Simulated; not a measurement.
**Relaxing nickel (A15)**

The calculation used an electronic-structure code, DFT, PBEsol, plane waves (420 eV) with PAW, scalar-relativistic. (PAW data from PBE, frozen cores regenerated.)

k-point mesh 6×6×6, Fermi-Dirac smearing 0.05 eV, starting moments 0.80 ×8 μB. Cell and atoms relax.

Starting structure:

```
CELL_PARAMETERS angstrom
4.43981 0.00000 0.00000
0.00000 4.43981 0.00000
0.00000 0.00000 4.43981
ATOMIC_POSITIONS crystal
Ni 0.00000 0.00000 0.00000
Ni 0.50000 0.50000 0.50000
Ni 0.25000 0.00000 0.50000
Ni 0.75000 0.00000 0.50000
Ni 0.50000 0.25000 0.00000
Ni 0.50000 0.75000 0.00000
Ni 0.00000 0.50000 0.25000
Ni 0.00000 0.50000 0.75000
```

Problem. What cell does the relaxation end in?

Solution. Pm-3n (spin ignored) with a = 4.396 Å; 10.62 Å³ per atom against 10.94 at the start (-2.9 %).

Problem. How much energy does the relaxation gain?

Solution. 6.2 meV per atom.

Path of the relaxation (the plane waves are chosen anew near the end, which can shift the energy a little):

```
step  E − E(final) (meV/atom)  V (Å³/atom)  P (GPa)  max force (eV/Å)
   0                     6.22       10.940    -6.06             0.000
   1                     1.25       10.765    -2.88             0.000
   2                    -0.12       10.610     0.18             0.000
   3                    -0.13       10.619     0.00             0.000
   4                     0.00       10.619     0.01             0.000
```

Problem. Which magnetic state does it end in?

Solution. ferromagnetic, net 0.56 μB per atom; moments 0.60 ×2, 0.59 ×6 μB.

Timing: the PBEsol relaxation behind this (8 atoms in its input) took 48 s on 4 threads of Arm Neoverse V1, with a peak memory of 0.64 GiB. Command: `dft run input.yaml --threads 4 --pin off --max-ram 8192MiB --backend cpu --events-out ev --progress --plain --runs-dir out`. The host was shared, and the program was a development build.
